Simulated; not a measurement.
Ba2SeO as one 4-atom ordering (P4/mmm) on the rocksalt lattice, relaxed with r2SCAN: 4 runs, each a construction of maximally localised Wannier functions. The symmetry is P4/mmm (No. 123, tetragonal); a = 4.401 Å, c = 6.235 Å in the conventional setting, 30.19 Å³ an atom. Around O lie 6 Ba at 3.11–3.12 Å; around Ba lie 4 Se at 3.11 Å and 2 O at 3.12 Å; around Se lie 6 Ba at 3.11–3.12 Å; around Ba lie 4 O at 3.11 Å and 2 Se at 3.12 Å. Spin-unpolarised throughout. Whether this structure exists isn't addressed.

```
CELL_PARAMETERS angstrom
4.40105 0.00000 0.00000
0.00000 4.40105 0.00000
0.00000 0.00000 6.23515
ATOMIC_POSITIONS crystal
O 0.00000 0.00000 0.00000
Ba 0.00000 0.00000 0.50000
Se 0.50000 0.50000 0.50000
Ba 0.50000 0.50000 0.00000
```

Windows count from the top of the filled bands; a dash means that no such window was set (without an outer window there is no disentanglement). Rows marked drawn have settings drawn at random (some not listed).

```csv
functional,SCF mesh,trial orbitals,functions,mesh,window (eV),frozen (eV),settings,Ω total (Å²),Ω invariant (Å²),largest spread (Å²),least projectability,"interpolation miss of the model's filled bands (eV, to the nearest computed level)"
PBE,4×4×4,"O p, Se p",6,4×4×4,–,–,chosen,13.38,13.33,2.86,0.86,0.062
r2SCAN,4×4×4,"O p, Se p",6,4×4×4,–,–,chosen,12.87,12.83,2.77,0.87,0.054
PBE,4×4×4,"O s, O p, Se s, Se p",8,4×4×4,-25.2 to +19.3,–,drawn,5.74,4.41,1.00,0.90,0.405
PBE,4×4×4,"O p, Se p (loose tolerance)",6,4×4×4,–,–,drawn,13.38,13.33,2.86,0.86,0.062
```

The runs are scalar-relativistic, without spin-orbit coupling.

Time and hardware: 4 timed runs behind this (inputs of 4 atoms) took 1.4 to 6.4 s of wall time each, on 4 threads of AMD EPYC 9R45 (Zen 5). Launch command: `dft run input.yaml --threads 4 --pin off --max-ram 3686MiB --backend cpu --events-out ev --progress --plain --runs-dir out`. The hosts were shared, and the program was a development build.
